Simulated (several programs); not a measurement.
# Many methods on one cell: SbBi (buckled honeycomb monolayer)

SbBi as a buckled honeycomb monolayer, relaxed with r2SCAN in the unnamed code, was computed with several methods. In-plane lattice: a = 4.214 Å, b = 4.214 Å, γ = 120.0°; thickness between the outer nuclei 1.66 Å. Around Sb lie 3 Bi at 2.94 Å; around Bi lie 3 Sb at 2.94 Å. Simulation only: spin-unpolarised, and no claim that this is the phase found in nature.

```cif
data_structure
_symmetry_space_group_name_H-M 'P 1'
_symmetry_Int_Tables_number 1
_cell_length_a 4.2140
_cell_length_b 4.2140
_cell_length_c 26.9512
_cell_angle_alpha 90.000
_cell_angle_beta 90.000
_cell_angle_gamma 120.000
_cell_volume 414.47
loop_
_atom_site_label
_atom_site_type_symbol
_atom_site_fract_x
_atom_site_fract_y
_atom_site_fract_z
_atom_site_occupancy
Sb1 Sb 0.33333 0.66667 0.31385 1
Bi1 Bi 0.66667 0.33333 0.37538 1
```
The sheet repeats along a and b alone.

Gaps and times are for a single point on this cell. Times are rough, from shared hosts (AMD EPYC 7R13 Processor; Arm Neoverse V1; NVIDIA H100 80GB HBM3), and each method has its own mesh and cell size. PM6 (MOPAC), PM7 (MOPAC), GFN1-xTB (tblite), GFN2-xTB (tblite) treat a cluster of cells at its zone centre, which samples few k points: where these miss a band edge, the gap comes out too large for that reason alone. Gaps from k meshes are read at a limited set of points (mesh, symmetry points, PBE's band edges), so each method's own least gap may be somewhat smaller. xTB and the PM methods were fitted mostly to molecules, and can miss a solid's gap by electronvolts. Minimal bases can be far off for gaps. Times of the plane-wave ladder aren't listed, since it ran on unlike processors and cards. GLLB-SC's gap includes the derivative discontinuity. d marks a direct gap, i an indirect one (no mark: not told apart), a dash a value that wasn't computed or didn't pass its checks.

```json
{"method": "PM6 (MOPAC)", "kind": "semi-empirical", "gap (eV)": "5.94", "atoms computed": "cluster", "processor time": "–"}
{"method": "GFN1-xTB (tblite)", "kind": "tight binding", "gap (eV)": "1.64", "atoms computed": "cluster", "processor time": "–"}
{"method": "GFN2-xTB (tblite)", "kind": "tight binding", "gap (eV)": "2.15", "atoms computed": "cluster", "processor time": "–"}
{"method": "PM7 (MOPAC)", "kind": "semi-empirical", "gap (eV)": "3.45", "atoms computed": "cluster", "processor time": "–"}
{"method": "PBE/single zeta (GPAW)", "kind": "small basis", "gap (eV)": "1.16 d", "atoms computed": "2", "processor time": "–"}
{"method": "light PBE (260 eV and a coarse mesh)", "kind": "light plane-wave", "gap (eV)": "0.98 d", "atoms computed": "2", "processor time": "4.6 s"}
{"method": "PBE+SOC", "kind": "semilocal", "gap (eV)": "0.41 d", "atoms computed": "2", "processor time": "–"}
{"method": "LDA", "kind": "semilocal", "gap (eV)": "0.94 d", "atoms computed": "2", "processor time": "–"}
{"method": "PBE", "kind": "semilocal", "gap (eV)": "1.02 d", "atoms computed": "2", "processor time": "–"}
{"method": "LC-ωPBE", "kind": "hybrid", "gap (eV)": "5.32 d", "atoms computed": "2", "processor time": "–"}
{"method": "HSE06", "kind": "hybrid", "gap (eV)": "1.53 d", "atoms computed": "2", "processor time": "–"}
{"method": "PBE0", "kind": "hybrid", "gap (eV)": "2.12 d", "atoms computed": "2", "processor time": "–"}
{"method": "GLLB-SC (GPAW)", "kind": "model potential", "gap (eV)": "1.72", "atoms computed": "2", "processor time": "–"}
{"method": "r2SCAN", "kind": "semilocal", "gap (eV)": "1.35 d", "atoms computed": "2", "processor time": "–"}
{"method": "r2SCAN0", "kind": "hybrid", "gap (eV)": "2.31 d", "atoms computed": "2", "processor time": "–"}
{"method": "HSE06+SOC", "kind": "hybrid", "gap (eV)": "0.80 d", "atoms computed": "2", "processor time": "–"}
```

Against HSE06 (1.53 eV) and with closed or daggered gaps left aside, the nearest gap at the points sampled is that of GFN1-xTB (tblite) (+0.11 eV) and the farthest that of PM6 (MOPAC) (+4.41 eV). HSE06 is only a yardstick of convenience, and nearness to it can be luck.

Only the rows marked +SOC include spin-orbit coupling.
